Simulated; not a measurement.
**C(111) with OH on 75 % of the top atoms and H on the rest: bands and core levels**

What would XPS and angle-resolved spectra of C(111) with OH on 75 % of the top atoms and H on the rest look like?

Method: DFT, PBE, plane-wave PAW, scalar-relativistic; PAW set soft_1.

**1. The starting structure**

The cell holds 35 atoms: 8 H, 3 O and 24 C. Its edges and angles: a = 5.044 Å, b = 5.044 Å, c = 21.514 Å, α = 90.0°, β = 90.0°, γ = 60.0°. It derives from C. How the cell was made: terminated face; group: OH; share of top atoms: 0.75; rest: H; oxygen in back bonds: 0; lower face: H. Regions: ad, 7 atoms (3 O and 4 H); L1, 4 atoms (4 C); L2, 4 atoms (4 C); L3, 4 atoms (4 C); mid, 4 atoms (4 C); rest, 12 atoms (8 C and 4 H). Vacuum lies along c.

**2. Relaxing the atoms**

The cut or typed positions aren't at rest, and spectra shift with geometry, so the relaxation comes first. 12 atoms are held to stand for the bulk. A dipole correction cancels the field between unlike faces.

input.yaml reads:

```yaml
crystal:
  lattice:
    - [5.044499777, 0.0, 0.0]
    - [2.5222498885, 4.3686649563, 0.0]
    - [0.0, 0.0, 21.5136689229]
  atoms:
    - { symbol: H, position: [0.174447426, 0.0, 0.674625466] }
    - { symbol: H, position: [0.674447426, 0.0, 0.674625466] }
    - { symbol: H, position: [0.174447426, 0.5, 0.674625466] }
    - { symbol: O, position: [0.0, 0.0, 0.656032636] }
    - { symbol: O, position: [0.5, 0.0, 0.656032636] }
    - { symbol: O, position: [0.0, 0.5, 0.656032636] }
    - { symbol: H, position: [0.5, 0.5, 0.639763909] }
    - { symbol: C, position: [0.0, 0.0, 0.592352191] }
    - { symbol: C, position: [0.5, 0.0, 0.592352191] }
    - { symbol: C, position: [0.0, 0.5, 0.592352191] }
    - { symbol: C, position: [0.5, 0.5, 0.592352191] }
    - { symbol: C, position: [0.833333333, 0.333333333, 0.568420796] }
    - { symbol: C, position: [0.333333333, 0.333333333, 0.568420796] }
    - { symbol: C, position: [0.833333333, 0.833333333, 0.568420796] }
    - { symbol: C, position: [0.333333333, 0.833333333, 0.568420796] }
    - { symbol: C, position: [0.833333333, 0.333333333, 0.496626612] }
    - { symbol: C, position: [0.333333333, 0.333333333, 0.496626612] }
    - { symbol: C, position: [0.833333333, 0.833333333, 0.496626612] }
    - { symbol: C, position: [0.333333333, 0.833333333, 0.496626612] }
    - { symbol: C, position: [0.166666667, 0.166666667, 0.472695217] }
    - { symbol: C, position: [0.666666667, 0.166666667, 0.472695217] }
    - { symbol: C, position: [0.166666667, 0.666666667, 0.472695217] }
    - { symbol: C, position: [0.666666667, 0.666666667, 0.472695217] }
    - { symbol: C, position: [0.166666667, 0.166666667, 0.400901033] }
    - { symbol: C, position: [0.666666667, 0.166666667, 0.400901033] }
    - { symbol: C, position: [0.166666667, 0.666666667, 0.400901033] }
    - { symbol: C, position: [0.666666667, 0.666666667, 0.400901033] }
    - { symbol: C, position: [0.0, 0.0, 0.376969639] }
    - { symbol: C, position: [0.5, 0.0, 0.376969639] }
    - { symbol: C, position: [0.0, 0.5, 0.376969639] }
    - { symbol: C, position: [0.5, 0.5, 0.376969639] }
    - { symbol: H, position: [0.0, 0.0, 0.325374534] }
    - { symbol: H, position: [0.5, 0.0, 0.325374534] }
    - { symbol: H, position: [0.0, 0.5, 0.325374534] }
    - { symbol: H, position: [0.5, 0.5, 0.325374534] }
kpoints:
  mp_grid: { grid: [6, 6, 1] }
scf:
  occupations: { method: fermi_dirac, width: 0.02 }
  n_extra_bands: 25
hamiltonian:
  xc: pbe
  pseudopotentials: { kind: paw, paw: { folder: soft_1 } }
output:
  forces: true
  write_potential: true
  volumetric_format: []
efield:
  axis: 3
  dipole_correction: true
relax:
  f_tol: 0.03
  max_steps: 70
  constraints: [{ sites: [23, 24, 25, 26, 27, 28, 29, 30, 31, 32, 33, 34] }]
```

Launch:

```
$ dft run input.yaml --threads 4 --pin off --max-ram 11264MiB --backend cpu --events-out ev --progress --plain --runs-dir out
```

Numbers of over 12 decimals in the logs are rounded to 6 here.

Log:

```text
scf.n_extra_bands = 25 over 61 filled bands (N_el = 122.0): the run solves 86 bands
Engine: dft, aarch64-unknown-linux-gnu
Pseudopotentials: kind: paw
Pseudopotential: H, paw, valence charge 1, recommended cutoff 420 eV (normal), soft_1/H.paw
Pseudopotential: O, paw, valence charge 6, recommended cutoff 420 eV (normal), soft_1/O.paw
Pseudopotential: C, paw, valence charge 4, recommended cutoff 420 eV (normal), soft_1/C.paw
Functional definition: PBE
  parameter kappa = 0.804
  parameter beta = 0.066725
  exchange = pbe_x(kappa = kappa, mu = beta*pi^2/3)
  correlation = pbe_c(beta = beta)
Crystal: 35 atoms, lattice volume = 474.112 Å³
Basis set: ecut = 420 eV, 9317 PW (Γ), exchange–correlation on 72×72×288 points (8 copies of the dense FFT grid, shifted against one another)
Bands: 86, of which v1, the nominal top of the filled ones, is band 61 counted from 1 (60 counted from 0)
Symmetry: 1 space group operations
Space group: P1 (ITA 1), of the structure as read, at distance tolerance 7.8e-5 Å
k-points: 20 of 36 (time reversal used)
Non-local potential: H, projectors of the file, l = 0: 2, l = 1: 1
Non-local potential: O, projectors of the file, l = 0: 2, l = 1: 2, l = 2: 1
Non-local potential: C, projectors of the file, l = 0: 2, l = 1: 2, l = 2: 1
PAW form: soft (Blöchl's): semilocal exchange-correlation on the pseudo side does not see the compensation charge
PAW one-centre angular grid: H, 110 points (default); XC on 64 Gauss nodes
PAW one-centre angular grid: O, 110 points (default); XC on 64 Gauss nodes
PAW one-centre angular grid: C, 110 points (default); XC on 64 Gauss nodes
Initial density: superposition of atomic densities (neutral atoms: chi_scale 0, normalization atom)
Initial wavefunctions: pseudopotential atomic-orbital guess
Functional: x = pbe(κ = 0.804, μ = 0.219515), c = pbe(β = 0.066725)
SCF iter   1: F=—  HF=-7859.806422 eV  |F-HF|=—  |Δ(HF+E_count)|=         —  Δρ=9.66e-2  dr2=3.66e1  ethr=3.10e-3  p=-0.000 e·Å  D=-2.86e-8 V/Å  ΔV_dip=0.00 eV  dr2_dipole=7.58e-2  V_vac-E_F(+/−)=6.79/6.79 eV  ⟨swp⟩=9.1  Hψ=10686  notcnv=0  defer=170
efield: sawtooth ramp at fractional position 0.9500 (placed from the atoms, in the widest stretch of the axis that holds none; the zero of the levels goes with the place), width 0.1000; the density the first Hamiltonian is built on has a dipole p = -0.000 e·Å; the dipole correction subtracts the counter field D = -2.86e-8 V/Å, which shifts the + side's vacuum level by +0.00 eV against the − side's; the planar-averaged density in the ramp window peaks in size at 6.2e-6 e/Å³
preconditioner: auto → Resta (q_TF=auto, 2.176 Å⁻¹)  ε∞=2.2  [insulator: Δε(μ)=5.423 eV  Ē_g=16.973 eV  σ=0.020 eV  W_gap=1.00  n_scr=80 (ndim 8)  ℏωp=18.8 eV  f_vac=0.539  D(μ)=0.00/eV (n_scr^D=0)  ε∞_Penn≈2.2  vacuum switching on, ρ_ref=2.1e-2 e/Å³]
SCF iter   2: F=—  HF=-7849.072987 eV  |F-HF|=—  |Δ(HF+E_count)|=    1.07e1  Δρ=4.35e-2  dr2=6.20e0  ethr=3.10e-3  p=-0.169 e·Å  D=-6.46e-2 V/Å  ΔV_dip=1.39 eV  dr2_dipole=2.10e-2  V_vac-E_F(+/−)=4.48/3.09 eV  ⟨swp⟩=7.3  Hψ=4849  notcnv=0  defer=383
SCF iter   3: F=—  HF=-7847.487152 eV  |F-HF|=—  |Δ(HF+E_count)|=    1.59e0  Δρ=1.36e-2  dr2=7.81e-1  ethr=3.10e-3  p=-0.023 e·Å  D=-8.59e-3 V/Å  ΔV_dip=0.18 eV  dr2_dipole=5.18e-2  V_vac-E_F(+/−)=2.58/2.39 eV  ⟨swp⟩=10.9  Hψ=4655  notcnv=0  defer=400
SCF iter   4: F=—  HF=-7847.349952 eV  |F-HF|=—  |Δ(HF+E_count)|=   1.37e-1  Δρ=3.59e-3  dr2=4.25e-2  ethr=6.40e-4  p=-0.139 e·Å  D=-5.30e-2 V/Å  ΔV_dip=1.14 eV  dr2_dipole=6.82e-3  V_vac-E_F(+/−)=2.99/1.85 eV  ⟨swp⟩=8.3  Hψ=4140  notcnv=0  defer=408
SCF iter   5: F=—  HF=-7847.355179 eV  |F-HF|=—  |Δ(HF+E_count)|=   5.23e-3  Δρ=1.24e-3  dr2=4.95e-3  ethr=3.48e-5  p=-0.090 e·Å  D=-3.43e-2 V/Å  ΔV_dip=0.74 eV  dr2_dipole=5.33e-4  V_vac-E_F(+/−)=2.73/2.00 eV  ⟨swp⟩=7.2  Hψ=3184  notcnv=0  defer=421
SCF iter   6: F=—  HF=-7847.357325 eV  |F-HF|=—  |Δ(HF+E_count)|=   2.15e-3  Δρ=3.77e-4  dr2=4.92e-4  ethr=4.06e-6  p=-0.101 e·Å  D=-3.85e-2 V/Å  ΔV_dip=0.83 eV  dr2_dipole=9.60e-5  V_vac-E_F(+/−)=2.79/1.96 eV  ⟨swp⟩=6.4  Hψ=3315  notcnv=0  defer=392
SCF iter   7: F=—  HF=-7847.357704 eV  |F-HF|=—  |Δ(HF+E_count)|=   3.79e-4  Δρ=1.13e-4  dr2=6.06e-5  ethr=4.04e-7  p=-0.095 e·Å  D=-3.62e-2 V/Å  ΔV_dip=0.78 eV  dr2_dipole=4.37e-6  V_vac-E_F(+/−)=2.75/1.98 eV  ⟨swp⟩=3.6  Hψ=2968  notcnv=0  defer=389
SCF iter   8: F=-7847.357735 eV  HF=-7847.357734 eV  |F-HF|=1.65e-6  |Δ(HF+E_count)|=   2.98e-5  Δρ=3.38e-5  dr2=3.18e-6  ethr=1.84e-8  p=-0.095 e·Å  D=-3.64e-2 V/Å  ΔV_dip=0.78 eV  dr2_dipole=1.18e-7  V_vac-E_F(+/−)=2.76/1.97 eV  ⟨swp⟩=12.2  Hψ=16673  notcnv=0
SCF 1 converged in 8 iterations: F = -7847.357735 eV  dr2 = 3.18e-6
  greatest PAW one-centre occupation: 0.865 electrons in one spin orbital (limit 2), on the O atom at site 5 (counted from 0), in its partial waves of l = 0
relax step   1: F+E_penalty+E_count = -7847.35773541 eV  Δ(F+E_penalty+E_count) = +0.000e0 eV  max|allowed force component| = 3.546e0 eV/Å  Δτ_max = 0.0000 Å  (8 SCF iters, dr2 threshold 2.25e-5 eV, accepted)
Initial density: handed on by an earlier stage of this run
Initial wavefunctions: those handed on with the density
iter 1 solved again at ethr=1.55e-4 eV; its pass at ethr=3.10e-3 eV (dr2=1.89e-1 eV) is discarded
SCF iter   1: F=—  HF=-7847.759098 eV  |F-HF|=—  |Δ(HF+E_count)|=         —  Δρ=1.03e-2  dr2=1.85e-1  ethr=1.55e-4  p=-0.095 e·Å  D=-3.64e-2 V/Å  ΔV_dip=0.78 eV  dr2_dipole=5.14e-4  V_vac-E_F(+/−)=2.75/1.96 eV  ⟨swp⟩=5.2  Hψ=7349  notcnv=0  defer=393
efield: sawtooth ramp at fractional position 0.9500 (handed on by an earlier solve), width 0.1000; the density the first Hamiltonian is built on has a dipole p = -0.095 e·Å; the dipole correction subtracts the counter field D = -3.64e-2 V/Å, which shifts the + side's vacuum level by +0.78 eV against the − side's; the planar-averaged density in the ramp window peaks in size at 8.9e-6 e/Å³
preconditioner: auto → Resta (q_TF=auto, 2.176 Å⁻¹)  ε∞=2.4  [insulator: Δε(μ)=2.321 eV  Ē_g=15.881 eV  σ=0.020 eV  W_gap=1.00  n_scr=80 (ndim 8)  ℏωp=18.8 eV  f_vac=0.561  D(μ)=0.00/eV (n_scr^D=0)  ε∞_Penn≈2.4  vacuum switching on, ρ_ref=1.8e-2 e/Å³]
SCF iter   2: F=—  HF=-7847.726072 eV  |F-HF|=—  |Δ(HF+E_count)|=   3.30e-2  Δρ=4.78e-3  dr2=3.54e-2  ethr=1.51e-4  p=-0.106 e·Å  D=-4.03e-2 V/Å  ΔV_dip=0.87 eV  dr2_dipole=2.19e-4  V_vac-E_F(+/−)=2.85/1.98 eV  ⟨swp⟩=5.0  Hψ=2859  notcnv=0  defer=389
[...]
SCF iter   5: F=—  HF=-7847.999025 eV  |F-HF|=—  |Δ(HF+E_count)|=   6.71e-7  Δρ=6.46e-6  dr2=1.49e-7  ethr=1.28e-9  p=-0.171 e·Å  D=-6.52e-2 V/Å  ΔV_dip=1.40 eV  dr2_dipole=4.29e-10  V_vac-E_F(+/−)=3.39/1.98 eV  ⟨swp⟩=2.1  Hψ=2547  notcnv=0  defer=395
SCF iter   6: F=-7847.999025 eV  HF=-7847.999025 eV  |F-HF|=2.46e-9  |Δ(HF+E_count)|=   5.53e-8  Δρ=2.15e-6  dr2=1.42e-8  ethr=8.20e-11  p=-0.171 e·Å  D=-6.52e-2 V/Å  ΔV_dip=1.40 eV  dr2_dipole=1.92e-10  V_vac-E_F(+/−)=3.39/1.98 eV  ⟨swp⟩=10.2  Hψ=12378  notcnv=0
SCF 9 converged in 6 iterations: F = -7847.999025 eV  dr2 = 1.42e-8
relax step   9: F+E_penalty+E_count = -7847.99902542 eV  Δ(F+E_penalty+E_count) = -7.327e-4 eV  max|allowed force component| = 7.498e-3 eV/Å  Δτ_max = 0.0204 Å  (6 SCF iters, accepted)
NSCF: frozen V_eff on 20 k-points
the band table was solved once a step of the walk had ended and its energy, with any forces and stress, was formed, with the checks that follow a solve (13060 applications of the Hamiltonian). They found nothing against the state; the energy, forces and stress were not computed again (output.eigenvalues in the input reference)
WARN: The output density's exchange-correlation potential varies sharply where the density is thin. Do not read a vacuum level from v_tot or v_xc, or from such a field of the output density. On a cell that repeats whose density bears no net charge and no dipole along the vacuum's axis use v_es (v_loc + v_h of the components); under efield.dipole_correction with no amplitude use v_es + v_field, which holds any externa [...]
SCF converged after 6 iterations
Free energy (F): -7847.999025 eV
Harris-Foulkes:  -7847.999025 eV  (|F-HF|=2.46e-9)
Internal energy: -7847.999025 eV  (E = F + TS)
E sigma→0 (E₀):  -7847.999025 eV
Fermi energy:    3.071843 eV
Dipole field:    D = -0.065227 V/Å  (p = -0.170903 e·Å, saw-weighted, corrected)
Work function:   Φ+ = 3.3862 eV   Φ− = 1.9829 eV
Levels:          The Fermi level and band energies are counted from a zero that moves with the ramp; work functions are not
--- Per-component energies (eV) ---
  E_band       = -868.769770
  E_kinetic    = 2772.882367
  E_local      = -91939.590784  (includes V_loc(G=0)·N_el)
  E_nonlocal   = 714.563437
  E_hartree    = 44840.747379
  E_xc         = -1428.917362
  E_vxc        = -1777.145022  (∫ρ·V_xc dr)
  E_paw        = -2893.824218  (= ΣΔE_a)
  E_vpaw       = -322.890975  (= ΣTr[D̂ρ^β])
  E_aug_tail   = -0.005324  (compensation charges beyond the density's cutoff)
  E_efield     = 0.005574  (sawtooth field / dipole correction)
  E_vefield    = 1.922551  (∫n·V_field dr)
  E_ewald      = 40086.139904
  E_smearing   = -0.000000  (= −TS)
  E_closure    = -0.000000  (closes the sum)
  Σ components = -7847.999025   (vs F -7847.999025, Δ=0.00e0)
--- Forces (eV/Å), atoms counted from 1 ---
  atom   1  H      0.00109282    -0.00105741    -0.00749751
  atom   2  H     -0.00509081     0.00012821     0.00108378
  atom   3  H     -0.00634859    -0.00280052    -0.00021230
  atom   4  O     -0.00389976    -0.00113659     0.00689886
  atom   5  O      0.00681941     0.00482551    -0.00118329
  atom   6  O      0.00489554     0.00405882    -0.00155423
  atom   7  H      0.00062717    -0.00031747     0.00046181
  atom   8  C      0.00168886     0.00095733    -0.00082945
  atom   9  C     -0.00287079    -0.00292546    -0.00195171
  atom  10  C     -0.00104608     0.00155101     0.00338035
  atom  11  C      0.00057375     0.00063057     0.00020040
  atom  12  C      0.00137656    -0.00185922    -0.00343662
  atom  13  C     -0.00028179    -0.00369261     0.00577279
  atom  14  C      0.00386095    -0.00022477    -0.00226147
  atom  15  C     -0.00278179     0.00252642     0.00009089
  atom  16  C     -0.00195434     0.00054946     0.00170108
  atom  17  C      0.00204877     0.00033728    -0.00149492
  atom  18  C     -0.00093184     0.00190393     0.00025812
  atom  19  C      0.00008459    -0.00319342    -0.00126427
  atom  20  C     -0.00011660    -0.00012538     0.00367442
  atom  21  C      0.00056825     0.00000653    -0.00156498
  atom  22  C     -0.00154418     0.00068570     0.00099371
  atom  23  C      0.00134864    -0.00007874    -0.00218398
  atom  24  C     -0.00466786    -0.00278945    -0.93213593
  atom  25  C      0.00778783    -0.01728190    -0.87313505
  atom  26  C     -0.00981669     0.01505431    -0.87429219
  atom  27  C      0.00669331     0.00335542    -0.85722852
  atom  28  C      0.00054551     0.00034004     0.75878537
  atom  29  C     -0.00012425     0.00193027     0.76959133
  atom  30  C      0.00155134    -0.00111674     0.76949564
  atom  31  C     -0.00064538    -0.00039012     0.78671913
  atom  32  H     -0.00029858    -0.00016539     0.11171489
  atom  33  H      0.00087622    -0.00129969     0.11363004
  atom  34  H     -0.00061358     0.00139600     0.11363851
  atom  35  H      0.00059258     0.00023130     0.11413918
  max |Σ_I F_I| component: 1.33e-5 eV/Å
--- Band table (eV; the first three rows and the last of 20) ---
  k-point 0: bands = [... 57 lower, 0.5121, 1.0177, 1.4614, 1.8915, 4.2521, 5.6389, 5.8161, 6.8712, ... 21 higher]
  k-point 1: bands = [... 57 lower, 0.2298, 0.5182, 1.0992, 1.5183, 4.4215, 5.8269, 6.0233, 6.6976, ... 21 higher]
  k-point 2: bands = [... 57 lower, -0.3399, -0.0320, 0.3834, 0.8740, 4.9095, 6.2455, 6.5054, 6.6424, ... 21 higher]
  k-point 19: bands = [... 57 lower, -0.5827, -0.5519, -0.1455, 1.5108, 5.6619, 5.6648, 6.7386, 7.0121, ... 21 higher]
--- Relaxed structure (9 steps of the walk, 9 accepted, 0 SCFs on fresh bases) ---
  F+E_penalty+E_count = -7847.99902542 eV   max|allowed force component| = 7.498e-3 eV/Å
  atoms:
    - { symbol: H, position: [0.097728, 0.101740, 0.674414] }
    - { symbol: H, position: [0.643523, 0.041752, 0.673945] }
    - { symbol: H, position: [0.044332, 0.641163, 0.674052] }
    - { symbol: O, position: [-0.00789912, -0.00815097, 0.659403] }
    - { symbol: O, position: [0.489608, -0.00766392, 0.658714] }
    - { symbol: O, position: [-0.00769884, 0.489322, 0.658715] }
    - { symbol: H, position: [0.502671, 0.502777, 0.642419] }
    - { symbol: C, position: [-0.000608673, -0.000698479, 0.592211] }
    - { symbol: C, position: [0.498790, -0.000496771, 0.592806] }
    - { symbol: C, position: [-0.000460907, 0.498706, 0.592777] }
    - { symbol: C, position: [0.499534, 0.499549, 0.591547] }
    - { symbol: C, position: [0.832169, 0.333518, 0.568710] }
    - { symbol: C, position: [0.333328, 0.333321, 0.568605] }
    - { symbol: C, position: [0.832643, 0.832621, 0.568947] }
    - { symbol: C, position: [0.333589, 0.832157, 0.568706] }
    - { symbol: C, position: [0.834063, 0.332817, 0.496696] }
    - { symbol: C, position: [0.333042, 0.333038, 0.496689] }
    - { symbol: C, position: [0.833313, 0.833259, 0.496786] }
    - { symbol: C, position: [0.332842, 0.834063, 0.496699] }
    - { symbol: C, position: [0.166713, 0.166705, 0.472627] }
    - { symbol: C, position: [0.666619, 0.166663, 0.472786] }
    - { symbol: C, position: [0.166700, 0.666604, 0.472782] }
    - { symbol: C, position: [0.666628, 0.666617, 0.472837] }
    - { symbol: C, position: [0.166667, 0.166667, 0.400901033] }
    - { symbol: C, position: [0.666667, 0.166667, 0.400901033] }
    - { symbol: C, position: [0.166666667, 0.666667, 0.400901033] }
    - { symbol: C, position: [0.666667, 0.666667, 0.400901033] }
    - { symbol: C, position: [0.0, 0.0, 0.376969639] }
    - { symbol: C, position: [0.5, 0.0, 0.376969639] }
    - { symbol: C, position: [-5.551115123125783e-17, 0.500000, 0.376969639] }
    - { symbol: C, position: [0.500000, 0.500000, 0.376969639] }
    - { symbol: H, position: [0.0, 0.0, 0.325374534] }
    - { symbol: H, position: [0.5, 0.0, 0.325374534] }
    - { symbol: H, position: [-5.551115123125783e-17, 0.500000, 0.325374534] }
    - { symbol: H, position: [0.500000, 0.500000, 0.325374534] }
```

It took 3.2 min on 4 threads of Arm Neoverse V1, shared host; peak memory 1.4 GiB; 13 min of CPU time.

Relaxation path:

```
step  energy less that of the first step (eV)  largest force component (eV/Å)
   1                                   0.0000                          3.5459
   2                                  -0.3686                          1.1371
   3                                  -0.4946                          0.6201
   4                                  -0.5406                          0.3468
   5                                  -0.5646                          0.6865
   6                                  -0.6054                          0.5505
   7                                  -0.6406                          0.0631
   8                                  -0.6406                          0.0633
   9                                  -0.6413                          0.0075
```

The atoms that moved most (Å):

```
atom      dx      dy      dz  length
  H3  -0.300   0.617  -0.012   0.686
  H1  -0.130   0.444  -0.005   0.463
  H2  -0.051   0.182  -0.015   0.190
  O4  -0.060  -0.036   0.073   0.101
  O6  -0.066  -0.047   0.058   0.099
  O5  -0.072  -0.033   0.058   0.098
  H7   0.020   0.012   0.057   0.062
 C11  -0.003  -0.002  -0.017   0.018
```

Numbers from this step:

```yaml
free_energy: -7847.9990 eV
fermi_energy: 3.072 eV
symmetry_operations: 1
gap_on_the_k_mesh: 2.361 eV
ionisation_potential_upper_face: 4.567 eV
upper_vacuum_level_less_the_lowest_empty_level_kohn_sham_affinity: 2.206 eV
ionisation_potential_lower_face: 3.163 eV
```

The relaxation ends 18 meV an atom lower, with a largest force component of 0.0075 eV/Å on the free atoms.

(Part 1 of 4 ends here.)

[Logs are printed without paths, hosts, clocks, repeated set-up lines and the standing remarks that a program may print on its own settings, such as how far it seeks lower states.]

[Hosts, paths, dates, database ids (printed as entryN), source tags and the programs' standing remarks are cut or masked in the printed files.]

[Maps of the electrostatic potential energy from the program leave out the sawtooth potential of an applied field or a dipole correction, so their vacuum need not be flat; work functions include it.]
